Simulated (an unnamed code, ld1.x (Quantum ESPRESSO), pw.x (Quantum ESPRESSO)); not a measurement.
**P: does the TM potential hold in the solid?**

phosphorus (P), norm-conserving Troullier–Martins (Kleinman–Bylander form), made with ld1.x (Quantum ESPRESSO) 7.5 (PBEsol, scalar-relativistic). Core [Ne], reference 3s2 3p3. Waves: 3s (bound): rc 1.30 bohr; 3p (bound): rc 1.65 bohr; 3d channel at -0.1 Ry: rc 1.50 bohr. Local part: the d channel. Core correction: Bessel-smoothed model core inside 0.70 bohr.

Crystal test: bcc P in pw.x 7.5, no spin, 15³ k-points, Fermi–Dirac smearing 0.01 Ry, cutoffs 100/400 Ry. The reference is all-electron LAPW (unnamed code) with the same functional, mesh and smearing; V0 and B0 come from Birch–Murnaghan fits to the pressures at five volumes. Errors are pseudo minus all-electron; Δ is the rms difference of the E(V) curves that follow from these fits, minima aligned, over ±6 % about the mean V0. Mesh and smearing are coarse, so the numbers serve the comparison and aren't converged zero-temperature values; the lattice is a test structure that the element need not adopt.

```tsv
V (Å³/atom)	P all-electron (GPa)	P pseudo (GPa)
13.108	4.85	3.85
13.453	1.72	0.79
13.798	-1.04	-1.92
14.143	-3.49	-4.31
14.488	-5.66	-6.43
```

All-electron: a0 = 3.012 Å (V0 = 13.66 Å³/atom), B0 = 108.0 GPa.

Pseudopotential: mean pressure error (GPa): -0.88; a0 (Å): 3.004; a0 error (%): -0.28; B0 error (%): +1.0; Δ (meV/atom): 2.7.

Task: At the middle volume, how do free energy and pressure move when the wave cutoff is lowered (ecutrho kept at four times it)?

Result:

```
cutoff (Ry)  shift of F (meV/atom)  shift of P (GPa)
         45                  +24.8             -1.70
         60                  +14.7             +0.46
         80                   +7.2             -0.44
```

The run at the middle volume (120 k-points, 6 iterations) took about 9.2 s on one core of a shared host (Neoverse-V2, 32 threads, 247 GiB, load 18).
